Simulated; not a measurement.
## Static calculation, MnGa

System: MnGa, 2 atoms in the cell.

Input (lattice in Å, positions in fractions of it)
```yaml
crystal:
  lattice:
    - [2.75, 0, 0]
    - [0, 2.75, 0]
    - [0, 0, 3.64]
  atoms:
    - { symbol: Mn, position: [0, 0, 0], spin: 3, spin_axis: [1, 0, 0] }
    - { symbol: Ga, position: [0.5, 0.5, 0.5] }
kpoints:
  mp_grid: { grid: [8, 8, 6] }
hamiltonian:
  xc: pbe
  pseudopotentials:
    kind: all_electron
    nuclear_model: point
    lapw: { basis_error: "0.25 meV" }
scf:
  occupations: { method: fermi_dirac, width: 0.1 }
  convergence: { dr2_threshold: "1e-9 eV" }
  max_iter: 300
output:
  forces: true
  stress: true
magnetization:
  noncollinear: true
  spin_orbit: true
```

Method: development build, PBE with spin–orbit coupling, all-electron LAPW, point nucleus.

What the run gave

- Pressure: -2.93 GPa
- Smearing term TS: 16.5 meV/atom
- Net spin moment: 2.57 μB
- Electrons in bands: 36
- Irreducible k-points: 100
- CPU time: of the order of 6 core-minutes on a shared host

Stress tensor in GPa, compression positive:
```
-3.84  0.00  0.00
 0.00 -3.84  0.00
 0.00  0.00 -1.11
```

The k-mesh is modest, so these values aren't fully converged in k. One magnetic order was tried; another may lie lower.
